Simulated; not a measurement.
Relaxing ZnMo₃

These are results of DFT PBE, scalar-relativistic, plane waves, PAW, not measurements. Cutoff 420 eV, Γ-centred k mesh, Gaussian smearing, no spin polarisation in the final step.

The start puts ZnMo₃ on the A15 structure type (Pm-3n, No. 223), with Zn in place of Si, Mo in place of Cr, at a guessed volume.

```
CELL_PARAMETERS angstrom
4.99942 0.00000 0.00000
0.00000 4.99942 0.00000
0.00000 0.00000 4.99942
ATOMIC_POSITIONS crystal
Zn 0.00000 0.00000 0.00000
Zn 0.50000 0.50000 0.50000
Mo 0.00000 0.50000 0.25000
Mo 0.00000 0.50000 0.75000
Mo 0.25000 0.00000 0.50000
Mo 0.75000 0.00000 0.50000
Mo 0.50000 0.75000 0.00000
Mo 0.50000 0.25000 0.00000
```

Cell and atoms relax at zero pressure; the relaxation can't lower the symmetry of the start. After a coarse first stage the cell is made exact in the group found at 0.06 Å.

Formation energies are uncorrected and refer to the elements' standard structures at the same level.

Q: Which crystal results?

A: It keeps Pm-3n (No. 223). The result has the A15 structure. Conventional cell: a = 4.956 Å. Zn is coordinated by 12 Mo at 2.77 Å; Mo is coordinated by 2 Mo at 2.48 Å, 4 Zn at 2.77 Å and 8 Mo at 3.03 Å.

```
Zn Mo
1.0
     4.95554    0.00000    0.00000
     0.00000    4.95554    0.00000
     0.00000    0.00000    4.95554
Zn Mo
2 6
Direct
  0.00000 0.00000 0.00000
  0.50000 0.50000 0.50000
  0.00000 0.50000 0.25000
  0.00000 0.50000 0.75000
  0.25000 0.00000 0.50000
  0.75000 0.00000 0.50000
  0.50000 0.75000 0.00000
  0.50000 0.25000 0.00000
```

Q: What are its volume, energy, density and gap?

A: The volume per atom is 15.21 Å³, the density is 9.64 g/cm³ and the energy over the elements is 0.05 eV/atom. The gap on the 8×8×8 mesh is 0 eV (a metal).

The final run used a 8×8×8 mesh on its 8-atom cell and 0.10 eV smearing. For metals, differences of a few meV/atom aren't resolved. Symmetry constrained the relaxation, so the result can be a saddle point.

Cost: 3 runs of about 1.6 core-minutes in all, on Intel Xeon Platinum 8488C (Sapphire Rapids) (shared hosts).